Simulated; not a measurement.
**Structures of LiBeB: which is lowest?**

Plane-wave DFT with scalar-relativistic PAW potentials, cutoff 420 eV, Γ-centred meshes chosen by cell and gap, Gaussian smearing with energies taken to zero width. Every cell was relaxed (cell and atoms) in a run of its own, within the symmetry of its start. Functional: PBEsol.

Relaxed structures (starts from databases or built by putting these elements on another compound's sites):
A. P6_3/mmc, 6 atoms in the computed cell, a = 3.542 Å, c = 4.384 Å; sites (symmetry × multiplicity) Li -6m2 × 2, Be -3m. × 2, B -6m2 × 2; start: built
B. P-62m, 9 atoms in the computed cell, a = 5.249 Å, c = 3.260 Å; sites (symmetry × multiplicity) Li m2m × 3, Be m2m × 3, B -6.. × 2 + -62m × 1; start: built
C. Pnma, 12 atoms in the computed cell, a = 3.703 Å, b = 2.973 Å, c = 11.830 Å; sites (symmetry × multiplicity) Li .m. × 4, Be .m. × 4, B .m. × 4; start: built

Q: Rank them by energy. Could pressure change the order?

A:
```tsv
structure	group	E − E(lowest) (meV/atom)	V (Å³/atom)	gap on mesh (eV)
C	Pnma	0.0	10.85	0.00
B	P-62m	441	8.64	0.00
A	P6_3/mmc	589	7.94	0.00
```

C is lowest, 441 meV/atom under B. B is denser by 2.21 Å³/atom, so pressure favours it: ΔE/ΔV, with ΔE in eV and 1 eV/Å³ = 160.2 GPa, gives about 32 GPa for equal enthalpy if both cells were rigid; at such pressures compression changes ΔV much, so this is a scale only. Other structures may lie lower than all of these, and vibrations aren't counted.

Time and hardware: 3 timed runs behind this (PBEsol cell relaxation; inputs of 6 to 12 atoms) took 13 s to 2.3 min of wall time each, on one thread of Arm Neoverse V1. Launch command: `dft run input.yaml --threads 1 --pin off --max-ram 2560MiB --backend cpu --events-out ev --progress --plain --runs-dir out`. The hosts were shared with other jobs. The program was a development build.
